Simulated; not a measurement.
# Could SiSnGe₂ exist in this structure?

Plane-wave DFT with scalar-relativistic PAW potentials. The crystal relaxes under PBE to R3m with a = 4.174 Å, c = 20.544 Å, 25.83 Å³/atom. No spin polarisation. The structure is a made-up candidate, not known to be the stable one.

```
CELL_PARAMETERS angstrom
2.08693 1.20489 6.84794
-2.08693 1.20489 6.84794
0.00000 -2.40978 6.84794
ATOMIC_POSITIONS crystal
Si 0.00040 0.00040 0.00040
Sn 0.50039 0.50039 0.50039
Ge 0.11796 0.11796 0.11796
Ge 0.63125 0.63125 0.63125
```

**Question.** Test it against the elements, against displacements at the zone centre and against strain.

**Answer.**
- Energy over the elements: 0.086 eV/atom (PBE, standard states in the same functional, gases uncorrected)
- Optical modes at Γ: all 9 real, 57 to 361 cm⁻¹ (PBE, no gap at this level, so no LO-TO term)
- Least eigenvalue of the elastic tensor: 27 GPa (PBE, smearing 0.15 eV on a cell relaxed with it; where the run has no gap this value hangs on mesh and smearing)

It fails: it lies above its elements. It is a local minimum against these distortions, so it could at most be metastable.

Time and hardware: 6 timed runs behind this took 1.4 s to 29 min of wall time each (median 73 s), on 1 to 2 threads of Intel Xeon Platinum 8259CL (Skylake/Cascade Lake), where recorded. Some hosts were shared with other jobs. The program was a development build.
